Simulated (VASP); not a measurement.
InAs (distorted rocksalt), PBE single-point calculation: VASP's output and the unnamed code's

POSCAR

```
In As
 1.0000000000000000
    -0.0024000000000000    2.8454000000000002    2.8220000000000001
     2.8626000000000000   -0.0854000000000000    2.9049999999999998
     2.8197999999999999    2.8856999999999999   -0.0427000000000000
 In  As
   1   1
Cartesian
  5.6007888200000000  5.6024009100000001  5.5650261699999994
  2.7874422999999999  2.8899370100000001  2.8368801699999997
```

VASP ran with the recommended PBE PAW datasets (18 valence electrons in the cell).

From OUTCAR

```
k-points           NKPTS =    112   k-points in BZ     NKDIM =    112   number of bands    NBANDS=     16

   NELECT =      18.0000    total number of electrons

   dimension x,y,z NGX =    30 NGY =   30 NGZ =   30
   dimension x,y,z NGXF=    60 NGYF=   60 NGZF=   60

  energy-cutoff  :      520.00
  volume of cell :       47.67
      direct lattice vectors                 reciprocal lattice vectors
    -0.002400000  2.845400000  2.822000000    -0.175788326  0.174412955  0.178349924
     2.862600000 -0.085400000  2.905000000     0.173389019 -0.166936536  0.168468233
     2.819800000  2.885700000 -0.042700000     0.178464680  0.169618809 -0.170873510

 k-points in reciprocal lattice and weights: KPOINTS created by Atomic Simulation Env
   0.00000000  0.00000000  0.00000000       0.005
   0.16666667  0.00000000  0.00000000       0.009
   0.33333333  0.00000000  0.00000000       0.009
   0.50000000 -0.00000000 -0.00000000       0.005
  -0.00000000  0.16666667 -0.00000000       0.009
   0.16666667  0.16666667  0.00000000       0.009
   0.33333333  0.16666667 -0.00000000       0.009
   0.50000000  0.16666667  0.00000000       0.009
   ...

 E-fermi :   5.9720

 k-point     1 :       0.0000    0.0000    0.0000
  band No.  band energies     occupation
      1      -8.4031      2.00000
      2      -8.4016      2.00000
      3      -8.3797      2.00000
      4      -8.3756      2.00000
      5      -8.3720      2.00000
      6      -6.1872      2.00000
      7       5.2423      2.00000
      8       5.4593      2.00000
      9       5.7038      2.00000
     10       6.0339      0.08649
     11      12.5995      0.00000
     12      12.8209      0.00000
     13      13.0295      0.00000
     14      13.2714      0.00000
     15      13.7496      0.00000
     16      14.0825      0.00000

 k-point     2 :       0.1667    0.0000    0.0000
  band No.  band energies     occupation
      1      -8.4154      2.00000
      2      -8.4066      2.00000
      3      -8.3794      2.00000
      4      -8.3673      2.00000
      5      -8.3619      2.00000
      6      -5.8823      2.00000
      7       3.0100      2.00000
      8       5.5413      2.00000
      9       5.8521      1.99503
     10       7.5323      0.00000
     11      11.2760      0.00000
     12      11.4854      0.00000
     13      11.9368      0.00000
     14      13.3686      0.00000
     15      13.5799      0.00000
     16      14.1676      0.00000

 k-point     3 :       0.3333    0.0000    0.0000
  band No.  band energies     occupation
      1      -8.4434      2.00000
      2      -8.4302      2.00000
      3      -8.3854      2.00000
      4      -8.3382      2.00000
      5      -8.3312      2.00000
      6      -5.0805      2.00000
      7       0.6793      2.00000
      8       5.7066      2.00000
      9       5.9687      1.08098
     10       7.9964      0.00000
     11       9.7172      0.00000
     12       9.9203      0.00000
     13      10.5851      0.00000
     14      14.4364      0.00000
     15      15.4447      0.00000
     16      16.0001      0.00000

 k-point     4 :       0.5000   -0.0000   -0.0000
  band No.  band energies     occupation
      1      -8.4577      2.00000
      2      -8.4430      2.00000
      3      -8.3890      2.00000
      4      -8.3225      2.00000
      5      -8.3152      2.00000
      6      -4.4734      2.00000
      7      -0.4751      2.00000
      8       5.8478      1.99599
      9       6.0906      0.00531
     10       7.8402      0.00000
     11       8.9967      0.00000
     12       9.3044      0.00000
     13      10.2156      0.00000
     14      16.5352      0.00000
     15      17.3865      0.00000
     16      18.1149      0.00000

 k-point     5 :      -0.0000    0.1667   -0.0000
  band No.  band energies     occupation
      1      -8.4163      2.00000
      2      -8.4126      2.00000
      3      -8.3746      2.00000
      4      -8.3663      2.00000
      5      -8.3607      2.00000
      6      -5.9045      2.00000
      7       2.7147      2.00000
      8       5.7865      1.99981
      9       6.0412      0.06087
     10       7.5546      0.00000
     11      11.4014      0.00000
     12      11.7383      0.00000
     13      11.9088      0.00000
     14      13.4459      0.00000
     15      13.9258      0.00000
     16      14.2583      0.00000

 k-point     6 :       0.1667    0.1667    0.0000
  band No.  band energies     occupation
      1      -8.4473      2.00000
      2      -8.3910      2.00000
      3      -8.3854      2.00000
      4      -8.3594      2.00000
      5      -8.3579      2.00000
      6      -5.7753      2.00000
      7       3.1131      2.00000
      8       4.9764      2.00000
      9       5.2608      2.00000
     10       8.1517      0.00000
     11      10.1082      0.00000
     12      11.4624      0.00000
     13      12.7189      0.00000
     14      13.1504      0.00000
     15      15.4207      0.00000
     16      15.6444      0.00000

 ...

  Total        0.3033761     -0.0466882      0.1863768      0.0296838     -0.0359595     -0.0422889
  in kB       10.1970287     -1.5692754      6.2644654      0.9977255     -1.2086664     -1.4214090
  external PRESSURE =       4.9640729 kB  Pullay stress =       0.0000000 kB

 POSITION                                       TOTAL-FORCE (eV/Angst)
 -----------------------------------------------------------------------------------
      5.60079      5.60240      5.56503         0.069112      0.150883      0.215567
      2.78744      2.88994      2.83688        -0.069112     -0.150883     -0.215567
 -----------------------------------------------------------------------------------
    total drift:                                0.000228      0.000191      0.000152

  FREE ENERGIE OF THE ION-ELECTRON SYSTEM (eV)
  ---------------------------------------------------
  free  energy   TOTEN  =        -7.3196116648 eV

  energy  without entropy=       -7.3175784159  energy(sigma->0) =       -7.31859504
```

Datasets and cutoffs are each program's own. VASP's cell holds 18 valence electrons and the unnamed code's 28. The unnamed code's stress includes a Pulay correction; VASP's doesn't.

Question: What does the unnamed code give for the same cell and level of theory?

Answer: gap between bands v and c on the k mesh -2.50 eV (bands overlap: a metal); least direct gap on the k mesh 0.22 eV; pressure 0.4 GPa; largest force 0.27 eV/Å.

The unnamed code printed

```
SCF 1 converged in 7 iterations: F = -10454.069101 eV  dr2 = 5.64e-8
  greatest PAW one-centre occupation: 0.999 electrons in one spin orbital (limit 2), on the As atom at site 1 (counted from 0), in its partial waves of l = 2
SCF converged after 7 iterations
Free energy (F): -10454.069101 eV
Harris-Foulkes:  -10454.069101 eV  (|F-HF|=1.57e-8)
Internal energy: -10454.067065 eV  (E = F + TS)
E sigma→0 (E₀):  -10454.068083 eV
Entropy (-TS):   -0.002036 eV (-1.018 meV/atom)
Fermi energy:    9.858246 eV
--- Per-component energies (eV) ---
  E_band       = -257.642878
  E_kinetic    = 344.938215
  E_local      = -2795.553300  (includes V_loc(G=0)·N_el)
  E_nonlocal   = -303.686768
  E_hartree    = 1372.617149
  E_xc         = -294.380033
  E_vxc        = -178.351055  (∫ρ·V_xc dr)
  E_paw        = -5989.436538  (= ΣΔE_a)
  E_vpaw       = -70.220268  (= ΣTr[D̂ρ^β])
  E_aug_tail   = 0.000034  (compensation charges beyond the density's cutoff)
  E_ewald      = -2788.565824
  E_smearing   = -0.002036  (= −TS)
  E_closure    = -0.000000  (closes the sum)
  Σ components = -10454.069101   (vs F -10454.069101, Δ=0.00e0)
--- Forces (eV/Å), atoms counted from 1 ---
  atom   1  In     0.06830157     0.14882209     0.21316730
  atom   2  As    -0.06830339    -0.14883284    -0.21317712
  max |Σ_I F_I| component: 1.07e-5 eV/Å
--- Stress (GPa, compression-positive) ---
        0.966288       0.101224      -0.142723
        0.101224      -0.205595      -0.115357
       -0.142723      -0.115357       0.574942
  P = ⅓ Tr σ = 0.4452 GPa (4.452 kbar)
--- Band table (eV; the first three rows and the last of 112) ---
  k-point 0: bands = ["-25.3315", "-25.3285", "-25.3219", "-25.3107", "-25.3068", "-4.5116", "-4.5104", "-4.4899", "-4.4860", "-4.4820", "-2.3023", "9.1249", "9.3461", "9.5902", "9.9204", "16.5013", "16.7239", "16.9323"]
  k-point 1: bands = ["-25.3315", "-25.3281", "-25.3219", "-25.3106", "-25.3065", "-4.5258", "-4.5185", "-4.4854", "-4.4776", "-4.4723", "-2.0070", "6.7608", "9.4633", "9.9023", "11.4073", "15.2917", "15.5926", "15.7099"]
  k-point 2: bands = ["-25.3315", "-25.3275", "-25.3218", "-25.3104", "-25.3061", "-4.5536", "-4.5429", "-4.4882", "-4.4485", "-4.4465", "-1.2297", "4.4166", "9.7245", "9.9306", "12.0392", "13.8863", "13.9850", "14.5131"]
  k-point 111: bands = ["-25.3304", "-25.3282", "-25.3215", "-25.3106", "-25.3060", "-4.5641", "-4.5544", "-4.5020", "-4.4309", "-4.4266", "-0.6010", "3.4467", "9.7330", "9.9842", "11.6856", "12.8620", "13.1875", "14.0954"]
```

The PBE single point behind this (2 atoms in its input) took 32 s (wall time) on one MPI rank of Intel Xeon 6975P-C. Launch command: `mpirun -np 1 vasp_std`. The host was shared with other jobs.
